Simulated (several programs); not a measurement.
## What each method gives for SnFBr (Janus 2H monolayer)

A free-standing Janus 2H monolayer of SnFBr, relaxed with r2SCAN in the unnamed code, was computed with several methods. The sheet's in-plane cell has a = 3.874 Å, b = 3.874 Å (γ = 120.0°), and its outermost atoms lie 3.04 Å apart along the normal. Sn is surrounded by 3 F at 2.47 Å and 3 Br at 2.99 Å; F is surrounded by 3 Sn at 2.47 Å and 1 Br at 3.04 Å; Br is surrounded by 3 Sn at 2.99 Å and 1 F at 3.04 Å. The structure was generated, not taken from experiment, and needn't be the ground state; spin polarisation is off.

```yaml
crystal:
  lattice:
    - [3.87420, 0.00000, 0.00000]
    - [-1.93710, 3.35515, 0.00000]
    - [0.00000, 0.00000, 29.47632]
  atoms:
    - { symbol: Sn, position: [0.33333, 0.66667, 0.31586] }
    - { symbol: F, position: [0.66667, 0.33333, 0.35157] }
    - { symbol: Br, position: [0.66667, 0.33333, 0.24856] }
```
The sheet repeats along a and b alone.

Gaps and times are for a single point on this cell. Times are rough, from shared hosts (Arm Neoverse V1; Arm Neoverse V2), and each method has its own mesh and cell size. PM6 (MOPAC), PM7 (MOPAC), GFN1-xTB (tblite), GFN2-xTB (tblite) treat a cluster of cells at its zone centre, which samples few k points: where these miss a band edge, the gap comes out too large for that reason alone. Gaps from k meshes are read at a limited set of points (mesh, symmetry points, PBE's band edges), so each method's own least gap may be somewhat smaller. xTB and the PM methods were fitted mostly to molecules, and can miss a solid's gap by electronvolts. Minimal bases can be far off for gaps. Times of the plane-wave rungs are withheld (a dash), since they come from other jobs, hosts and meshes; the meshes of hybrids and Hartree-Fock don't converge their gaps to the digits shown. GLLB-SC's gap includes the derivative discontinuity. d marks a direct gap, i an indirect one (no mark: not told apart), a dash a value that wasn't computed or didn't pass its checks.

```json
{"method": "PM7 (MOPAC)", "kind": "semi-empirical", "gap (eV)": "7.05", "atoms computed": "cluster", "processor time": "–"}
{"method": "PM6 (MOPAC)", "kind": "semi-empirical", "gap (eV)": "6.70", "atoms computed": "cluster", "processor time": "–"}
{"method": "GFN1-xTB (tblite)", "kind": "tight binding", "gap (eV)": "3.97", "atoms computed": "cluster", "processor time": "–"}
{"method": "GFN2-xTB (tblite)", "kind": "tight binding", "gap (eV)": "3.40", "atoms computed": "cluster", "processor time": "–"}
{"method": "light PBE (260 eV, its own mesh)", "kind": "light plane-wave", "gap (eV)": "2.65 i", "atoms computed": "3", "processor time": "3.8 s"}
{"method": "PBE/single zeta (GPAW)", "kind": "small basis", "gap (eV)": "2.60 i", "atoms computed": "3", "processor time": "–"}
{"method": "PBE", "kind": "semilocal", "gap (eV)": "2.63 i", "atoms computed": "3", "processor time": "–"}
{"method": "LDA", "kind": "semilocal", "gap (eV)": "2.57 i", "atoms computed": "3", "processor time": "–"}
{"method": "r2SCAN", "kind": "semilocal", "gap (eV)": "2.86 i", "atoms computed": "3", "processor time": "–"}
{"method": "GLLB-SC (GPAW)", "kind": "model potential", "gap (eV)": "4.38", "atoms computed": "3", "processor time": "–"}
{"method": "PBE+SOC", "kind": "semilocal", "gap (eV)": "2.54 i", "atoms computed": "3", "processor time": "–"}
{"method": "PBE0", "kind": "hybrid", "gap (eV)": "4.13 i", "atoms computed": "3", "processor time": "–"}
{"method": "HSE06", "kind": "hybrid", "gap (eV)": "3.42 i", "atoms computed": "3", "processor time": "–"}
{"method": "Hartree-Fock", "kind": "exact exchange", "gap (eV)": "8.96 i", "atoms computed": "3", "processor time": "–"}
{"method": "r2SCAN0", "kind": "hybrid", "gap (eV)": "4.29 i", "atoms computed": "3", "processor time": "–"}
```

Against HSE06 (3.42 eV) the nearest gap at the points sampled is that of GFN2-xTB (tblite) (-0.02 eV) and the farthest that of Hartree-Fock (+5.54 eV). HSE06 is only a yardstick of convenience, and nearness to it can be luck.

Only the rows marked +SOC include spin-orbit coupling.
